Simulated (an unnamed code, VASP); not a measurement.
**Two plane-wave programs on FeBiO3**

```
CELL_PARAMETERS angstrom
3.89210 0.00000 0.00000
0.00000 3.89210 0.00000
0.00000 0.00000 3.89210
ATOMIC_POSITIONS crystal
Fe 0.00000 0.00000 0.00000
O 0.50000 0.00000 0.00000
O 0.00000 0.50000 0.00000
O 0.00000 0.00000 0.50000
Bi 0.50000 0.50000 0.50000
```

Alike in both runs: task single point; functional PBE; k mesh 6 × 6 × 6; no spin polarisation; Hubbard terms Fe d U = 3.11 eV.

|  | VASP | unnamed code |
| --- | --- | --- |
| version | VASP 6.6.1 | unnamed code |
| potentials or method | VASP PAW PBE potentials, release 64 (Fe, O, Bi_d) | PAW plane waves |
| plane-wave cutoff (eV) | 520 | 420 |
| occupations | fermi-dirac, width 0.1 eV | fermi-dirac |
| valence electrons in the cell | 41 | 49 |

```tsv
	VASP	unnamed code	unnamed code less VASP
pressure (GPa)	-10.1	-10.6	-0.53
```

The programs project onto different local orbitals, so the same U acts differently. The two sets of potentials don't hold the same shells in valence. The unnamed code warned: «filled_band_counts_differ_across_k_points».

Caveats: spin-orbit coupling is left out, which moves the levels of the heavy elements; an odd number of electrons without spin polarisation forces a metal; a magnetic or distorted state may lie lower; the run has no spin polarisation; U without spin polarisation on a metal has little footing. Spin polarisation is off, so any magnetic state and its effect on volume and gap are missing.
